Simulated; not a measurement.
CsSn3W: rattling a relaxed structure

Level of theory: DFT PBE, scalar-relativistic, plane waves, PAW. Settings: cutoff 420 eV, Γ-centred mesh 8×8×8 on the computed 5-atom cell, Gaussian smearing of 0.10 eV; no spin polarisation.

The cell below (5 atoms, Pm-3m (No. 221)) is relaxed within its symmetry. It is a trial structure, and others of CsSn3W can lie lower.

```xyz
5
Lattice="5.3888 0.0000 0.0000 0.0000 5.3888 0.0000 0.0000 0.0000 5.3888" Properties=species:S:1:pos:R:3 pbc="T T T"
Cs    0.0000    0.0000    0.0000
Sn    0.0000    2.6944    2.6944
Sn    2.6944    0.0000    2.6944
Sn    2.6944    2.6944    0.0000
W     2.6944    2.6944    2.6944
```

For the test it was strained at random by about 1.5 %, the atoms were moved at random (σ = 0.15 Å), and all was relaxed without symmetry on a coarse k mesh of 4×4×4 with 0.1 eV smearing. The unmoved cell, run with the same settings, is the reference; its energy there differs by 15 meV/atom from that of the cell above, which cancels only where start and end are alike, and differences of a few meV/atom aren't resolved.

Spin–orbit coupling is left out.

(1) Does it come back?

Results:

(1) It returns to Pm-3m (No. 221) at a loose tolerance of 0.1 Å, within 1 meV/atom of the reference. No instability shows in this cell, though one random start can't exclude a very soft mode.

Cost: 3 runs of about 2.7 core-minutes in all, on Arm Neoverse V2 (shared hosts).